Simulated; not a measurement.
Trial structures of Zr3Si: starts and ends

All numbers below come from DFT PBE, scalar-relativistic, plane waves, PAW. Settings: cutoff 420 eV, Γ-centred meshes spaced at most about 0.3 Å⁻¹, and about 0.25 Å⁻¹ or finer for metals (2π included), Gaussian smearing. Collinear spin in cells that started with moments and kept them past the coarse steps, no spin elsewhere.

Each guess was relaxed in cell and atoms at zero pressure, within the symmetry of its start. Temperature and zero-point effects are left out. Coordination counts Zr atoms around Si (those within 1.25 times the shortest such distance or 1.15 times the sum of covalent radii, 1.27 where that leaves under three; a plus sign parts nearer from farther groups).

```
guess    made from  start group  V start (Å³/atom)             end group  V end (Å³/atom)  coordination at the end  gap on mesh (eV)  largest moment (μB)  E over the lowest end (meV/atom)
    1   Tm3Mg type       P4/mmm               21.2                P4/mmm             20.6                     Si 8                 0                    -                               149
    2   Sc3In type        Pm-3m               19.0  Pm-3m (Cu3Au (L1_2))             20.0                    Si 12                 0                    -                                 0
    3  random cell        Im-3m               18.5                     ?                ?                        ?                 ?                    ?                                 ?
    4   Fe3Rh type        Fm-3m               17.4   Fm-3m (BiF3 (D0_3))             19.9                   Si 8+6                 0                  0.3                               193
    5   MgCd3 type        P-6m2               15.8                 P-6m2             21.2                     Si 6                 0                    -                               202
```

Guess 3 as it starts:

```cif
data_structure
_symmetry_space_group_name_H-M 'Im-3m'
_symmetry_Int_Tables_number 229
_cell_length_a 5.2897
_cell_length_b 5.2897
_cell_length_c 5.2897
_cell_angle_alpha 90.000
_cell_angle_beta 90.000
_cell_angle_gamma 90.000
_cell_volume 148.01
loop_
_atom_site_label
_atom_site_type_symbol
_atom_site_symmetry_multiplicity
_atom_site_Wyckoff_symbol
_atom_site_fract_x
_atom_site_fract_y
_atom_site_fract_z
_atom_site_occupancy
Zr1 Zr 6 b 0.50000 0.00000 0.00000 1
Si1 Si 2 a 0.00000 0.00000 0.00000 1
```

Problem. Predict the end of this guess and its energy over the lowest end.

Solution. It ends in space group Im-3m (No. 229), with a = 5.647 Å, 22.5 Å³/atom and no gap, without spin. It lies 0.82 eV/atom over the lowest end, above guess 5 and so the highest of the set. Counting Zr atoms around Si, this end has Si 6 and the lowest (guess 2) has Si 12.

```cif
data_structure
_symmetry_space_group_name_H-M 'P 1'
_symmetry_Int_Tables_number 1
_cell_length_a 4.8906
_cell_length_b 4.8906
_cell_length_c 4.8906
_cell_angle_alpha 109.471
_cell_angle_beta 109.471
_cell_angle_gamma 109.471
_cell_volume 90.04
loop_
_atom_site_label
_atom_site_type_symbol
_atom_site_fract_x
_atom_site_fract_y
_atom_site_fract_z
_atom_site_occupancy
Zr1 Zr 0.00000 0.50000 0.50000 1
Zr2 Zr 0.50000 0.00000 0.50000 1
Zr3 Zr 0.50000 0.50000 0.00000 1
Si1 Si 0.00000 0.00000 0.00000 1
```

Energies over the elements count from the elements' standard structures at the same level, with no fitted energy shifts.

Problem. Is the lowest end bound against the elements?

Solution. Yes: its formation energy is −0.37 eV/atom. A negative formation energy is needed for stability but isn't enough: competing phases decide.

For metals, differences of a few meV/atom aren't resolved. The magnetic state reached may not be the lowest. Cells relaxed within their symmetry can be saddle points. A lower structure may well exist outside this small set. Some types were kept out of the candidates beforehand, so the set may lack a known form.

The end of guess 3 is a simple cubic lattice with Zr and Si ordered on it, since every nearest contact, Zr–Zr as well as Zr–Si, is half the cell edge. Such open packing suits a metal-rich silicide badly: the few Zr–Zr contacts are squeezed well below those in elemental Zr, while the volume per atom is still the largest of the set. This probably explains the penalty of 0.82 eV/atom, which outweighs the binding of the lowest end and leaves this structure unbound against the elements; the other four ends remain bound.

Close-packed Cu3Au-type order instead gives Si twelve Zr neighbours, favouring Zr d–Si p bonding alongside metallic Zr–Zr bonding. Neither density nor coordination alone ranks the set, however: the BiF3-type end is marginally denser than the lowest yet lies far above it, and the two ends with Si 6 differ widely in energy.

Zr3Si is known in the tetragonal Ti3P type, which is absent here, so the cubic minimum reflects the choice of candidates and doesn't predict the ground state.

Time and hardware: 5 of the runs behind this (PBE cell relaxation; inputs of 4 atoms) took 68 s to 5.3 min of wall time each (median 3.2 min), on one thread of AMD EPYC (Zen 3). Launch command: `dft run input.yaml --threads 1 --pin off --max-ram 2560MiB --backend cpu --events-out ev --progress --plain --runs-dir out`. The hosts were shared, and the program was a development build.
